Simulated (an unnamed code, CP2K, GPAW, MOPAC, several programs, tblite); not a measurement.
What each method gives for Cd2SeO (ordering on rocksalt)

Cd2SeO as one 4-atom ordering (R-3m) on the rocksalt lattice, relaxed with r2SCAN in the unnamed code, was computed with several methods. Space group R-3m (No. 166), trigonal; a = 3.682 Å, c = 18.031 Å in the conventional setting, 17.64 Å³ an atom. Around O lie 6 Cd at 2.46 Å; around Se lie 6 Cd at 2.77 Å; around Cd lie 3 O at 2.46 Å and 3 Se at 2.77 Å. Simulation only: spin-unpolarised, and no claim that this is the phase found in nature.

```cif
data_structure
_symmetry_space_group_name_H-M 'R-3m:H'
_symmetry_Int_Tables_number 166
_cell_length_a 3.6815
_cell_length_b 3.6815
_cell_length_c 18.0314
_cell_angle_alpha 90.000
_cell_angle_beta 90.000
_cell_angle_gamma 120.000
_cell_volume 211.65
loop_
_atom_site_label
_atom_site_type_symbol
_atom_site_symmetry_multiplicity
_atom_site_Wyckoff_symbol
_atom_site_fract_x
_atom_site_fract_y
_atom_site_fract_z
_atom_site_occupancy
O1 O 3 a 0.00000 0.00000 0.00000 1
Se1 Se 3 b 0.66667 0.33333 0.83333 1
Cd1 Cd 6 c 0.33333 0.66667 0.93141 1
```

Gaps and times are for a single point on this cell; volume and bulk modulus come from each method's own relaxation or energy curve at fixed shape, which is too stiff where a cell has free coordinates or axes. Times are rough, from shared hosts (Arm Neoverse V2), and each method has its own mesh and cell size. A double dagger marks a value from a curve with shape and coordinates held. A star marks a curve whose lowest point is an end point. PM6 (MOPAC), PM7 (MOPAC), GFN1-xTB (tblite), GFN2-xTB (tblite) treat a cluster of cells at its zone centre, which samples few k points: where these miss a band edge, the gap comes out too large for that reason alone. Gaps from k meshes are read at a limited set of points (mesh, symmetry points, PBE's band edges), so each method's own least gap may be somewhat smaller. xTB and the PM methods were fitted mostly to molecules, and can miss a solid's gap by electronvolts. Minimal bases can be far off for gaps. d marks a direct gap, i an indirect one (no mark: not told apart), a dash a value that wasn't computed or didn't pass its checks.

| method | kind | gap (eV) | own volume (Å³/atom) | bulk modulus (GPa) | atoms computed | processor time |
| --- | --- | --- | --- | --- | --- | --- |
| light PBE (260 eV and a coarse mesh) | light plane-wave | overlap 0.26 | – | – | 4 | 1.7 s |
| PM6 (MOPAC) | semi-empirical | 0.13 | – | – | 108 | – |
| GFN1-xTB (tblite) | tight binding | 0 | – | – | 108 | – |
| PM7 (MOPAC) | semi-empirical | 0.90 | – | – | 108 | – |
| GFN2-xTB (tblite) | tight binding | 0 | – | – | 108 | – |
| PBE | semilocal | overlap 0.26 | 18.23 | 83‡ | 4 | 10 s |
| r2SCAN | semilocal | overlap 0.22 | 17.64 | 97‡ | 4 | 24 s |
| PBE/SZV (CP2K) | small basis | overlap 0.30 | 19.41*‡ | 79*‡ | 4 | – |
| PBE/single zeta (GPAW) | small basis | overlap 0.27 | – | – | 4 | – |
| PBE/DZVP (CP2K) | small basis | overlap 0.26 | 18.56‡ | 81‡ | 4 | – |

Volumes against r2SCAN's: PBE +3.4 %.

With PBE and r2SCAN the bands overlap or touch, or nearly. Semilocal functionals can close a real gap, so this doesn't show a metal; small gaps of other methods may in turn close between the points read or with spin-orbit coupling, and the solid may be a semimetal.

The runs are scalar-relativistic, without spin-orbit coupling.
